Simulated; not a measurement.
The calculation used DFT PBE, scalar-relativistic, plane waves, PAW. Cutoff 420 eV, Γ-centred meshes of about 0.25 Å⁻¹ or finer for metals and 0.3 Å⁻¹ for insulators (2π included), Gaussian smearing. No spin polarisation.

These are static total energies at zero pressure.

Two relaxed structures of LuAl₃N₄:

A.

```xyz
8
Lattice="3.2390 0.0000 0.0000 0.0000 6.6253 0.0000 0.0000 0.0000 4.4908" Properties=species:S:1:pos:R:3 pbc="T T T"
Lu    0.0000    3.3127    3.3829
Al    1.6195    1.5495    1.1204
Al    0.0000    0.0000    3.4029
Al    1.6195    5.0758    1.1204
N     0.0000    1.4811    0.0853
N     1.6195    0.0000    2.3142
N     0.0000    5.1442    0.0853
N     1.6195    3.3127    1.9608
```

B.

```xyz
8
Lattice="3.2542 0.0000 0.0000 -1.6271 2.8183 0.0000 0.0000 0.0000 10.5557" Properties=species:S:1:pos:R:3 pbc="T T T"
Lu    0.0000    0.0000    7.9054
Al    0.0000    0.0000    2.6454
Al    0.0000    1.8788    0.1974
Al    0.0000    1.8788    5.0978
N     0.0000    0.0000   10.1849
N     0.0000    0.0000    4.5586
N     0.0000    1.8788    6.9923
N     0.0000    1.8788    2.1075
```

Question: Which is lower in energy, and by how much?

Answer: A is lower, by 5 meV/atom. A has Lu and Al ordered on zinc blende sites, space group Pmm2 (No. 25), 12.0 Å³/atom and a gap of 2.22 eV on its mesh; B has Lu and Al ordered on wurtzite sites, space group P3m1 (No. 156), 12.1 Å³/atom and a gap of 2.72 eV. Counting N atoms around Al and Lu (those within 1.25 times the shortest such distance or 1.15 times the sum of covalent radii; a plus sign parts nearer from farther groups), A has Lu 4, Al 4 and B has Lu 3+1, Al 4. In A, Lu has 4 N at 2.16–2.19 Å, 2 Lu at 3.24 Å and 10 Al at 3.27–3.31 Å; Al on a site of symmetry m has 4 N at 1.92–1.96 Å, 7 Al at 3.10–3.24 Å and 4 Lu at 3.27–3.29 Å; N on a site of symmetry m has 3 Al at 1.89–1.92 Å and 1 Lu at 2.19 Å; 3 more sites not described. In B, around Lu lie 3 N at 2.09 Å, 1 N at 2.28 Å, 6 Lu at 3.25 Å, 1 N at 3.35 Å and 6 Al at 3.38–3.41 Å; Al on its first site has 4 N at 1.91–1.95 Å; N on its first site has 3 Al at 1.96 Å and 1 Lu at 2.28 Å; 5 more sites not described. Both come from trial cells of a structure search, whose lowest cell (Pmn2_1, 12.0 Å³/atom) lies 75 meV/atom below the lower of the two.

Kohn–Sham gaps at this level usually fall short of measured ones. Cells relaxed within their symmetry can be saddle points. Some types were kept out of the candidates beforehand, so the set may lack a known form.

Cost: 3 of the runs behind this (PBE cell relaxation; inputs of 8 to 16 atoms) took 2.2 to 10 min of wall time each, on one thread of Intel Xeon at 2.5 GHz (Skylake/Cascade Lake). Launch command: `dft run input.yaml --threads 1 --pin off --max-ram 2560MiB --backend cpu --events-out ev --progress --plain --runs-dir out`. The hosts were shared, so the times are rough. The program was a development build.
